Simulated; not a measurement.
Recipe of this trial structure of BaCd₃Sn₂: CsCu3S2 type (P-3m1) distorted into a subgroup (Cm, No. 8) (largest shift (Å) 0.34). The dimensions are guesses.

```
CELL_PARAMETERS angstrom
4.97278 -2.82838 0.00000
4.97278 2.82838 0.00000
-0.35204 0.00000 6.92329
ATOMIC_POSITIONS crystal
Ba 0.97383 0.97383 0.53188
Cd 0.99653 0.49183 0.03355
Cd 0.49183 0.99653 0.03355
Cd 0.50311 0.50311 0.97088
Sn 0.67940 0.67940 0.19596
Sn 0.35531 0.35531 0.73418
```

Method: DFT PBE, scalar-relativistic, plane waves, PAW. Cutoff 420 eV, Gaussian smearing, Γ-centred meshes. Cell and atoms relax first on a coarse mesh and then on a finer one. In between, the cell is made exact in the group found at 0.06 Å. In metals the finer mesh still leaves noise of several meV/atom or more. The steps can't lower the symmetry of their start. No spin polarisation.

A guess keeps its type if space group and coordination stay and the shape of the cell changes little (axis ratios within about 15 %, angles within 6°); the volume may change.

Q: Does it keep its structure type, or change into something else?

A: It doesn't keep its type. The symmetry goes from Cm (No. 8) to P6/mmm (No. 191). The volume per atom shrinks by 8.5 %, from 32.5 to 29.7 Å³. The shortest distance goes from 1.95 Å (Cd–Sn) to 3.07 Å (Cd–Sn). Counting neighbours within 15 % of an atom's shortest distance, the start has Ba 3, Cd 1/2, Sn 1/2 and the end Ba 18, Cd 8, Sn 6. In detail, at the end Ba has 6 Sn at 3.76 Å and 12 Cd at 4.06 Å; around Cd lie 4 Sn at 3.07 Å, 4 Cd at 3.26 Å and 4 Ba at 4.06 Å; around Sn lie 6 Cd at 3.07 Å, 3 Ba at 3.76 Å and 3 Sn at 3.76 Å.

Space group P6/mmm (No. 191). a = 6.514 Å, b = 6.514 Å, c = 4.850 Å, α = 90.00°, β = 90.00°, γ = 120.00°
| atom | site | symmetry | x | y | z |
| --- | --- | --- | --- | --- | --- |
| Ba | 1b | 6/mmm | 0.0000 | 0.0000 | 0.5000 |
| Cd | 3f | mmm | 0.5000 | 0.0000 | 0.0000 |
| Sn | 2d | -6m2 | 0.6667 | 0.3333 | 0.5000 |

Energies over the elements count from the elements' standard structures at the same level, with no fitted energy shifts. The references include grey tin.

Q: At what energy does it end?

A: −0.20 eV/atom. Whether it is stable depends on the other phases of the system, which aren't compared here.

The last run used a 6×6×8 mesh (in the run's order of axes) for its 6-atom cell and Gaussian smearing of 0.10 eV. A later test with randomly moved atoms ended 3 meV/atom higher, in C2/m at a loose tolerance, which is no clear verdict on its stability.

In counts of neighbours, a slash parts the counts of unlike sites.

Wall-clock times with 6 atoms in the input, where recorded: PBE single point, 6.4 s; PBE cell relaxation (2 runs), 62 s to 2.1 min each. They ran on 4 threads of Intel Xeon at 2.7 GHz. Launch command: `dft run input.yaml --threads 4 --pin off --max-ram 8192MiB --backend cpu --events-out ev --progress --plain --runs-dir out`. The times give a sense of scale, and aren't a controlled comparison. The hosts were shared with other jobs. The program was a development build.
